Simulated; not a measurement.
All numbers below come from DFT PBE, scalar-relativistic, plane waves, PAW. All cells share a 420 eV cutoff and Γ-centred k meshes spaced at most about 0.3 Å⁻¹ (about 0.25 or finer for metals, 2π included). No spin polarisation.

These are static total energies at zero pressure.

Task: Which of these relaxed structures of W₃C₂ is the lowest in energy?
1.

```
W C
1.0
     2.58560    1.49280    5.11512
    -2.58560    1.49280    5.11512
     0.00000   -2.98559    5.11512
W C
6 4
Direct
  0.57632 0.92368 0.25000
  0.25000 0.57632 0.92368
  0.92368 0.25000 0.57632
  0.42368 0.07632 0.75000
  0.75000 0.42368 0.07632
  0.07632 0.75000 0.42368
  0.33890 0.33890 0.33890
  0.16110 0.16110 0.16110
  0.66110 0.66110 0.66110
  0.83890 0.83890 0.83890
```

2.

```
W C
1.0
     2.81827    0.00000    0.00000
    -1.22644    6.78331    0.00000
    -0.67478   -2.24671    7.15392
W C
6 4
Cartesian
  1.2103 0.1015 5.5572
  0.3091 2.4055 6.2967
  -0.2932 4.4351 1.5967
  0.6079 2.1311 0.8573
  -0.5681 3.8891 4.2342
  1.4852 0.6475 2.9198
  0.9754 5.2101 3.0834
  0.1356 1.7895 4.1031
  -0.0583 -0.6735 4.0706
  0.7814 2.7471 3.0508
```

Result: 1. The other, cell 2, lies 0.82 eV/atom higher. Forms: cell 1 anti-corundum type, R-3c; cell 2 P-1. Counting C atoms around W (those within 1.25 times the shortest such distance or 1.15 times the sum of covalent radii, 1.27 where that leaves under three; a slash parts the counts of unlike sites): cell 1 has W 4; cell 2 has W 1/3/6. Cell 2 holds C–C pairs (shortest 1.45 Å); in cell 1 the shortest C–C distance is 2.73 Å. Origin: cell 1, invented; cell 2, invented, then shaken at random and relaxed again. Even the lowest of the cells shown lies +0.08 eV/atom against the elements.

These runs have no spin–orbit coupling, which can matter for W. Cells relaxed within their symmetry can be saddle points. Some candidate types were left out of the draw beforehand, so a known form may be missing.
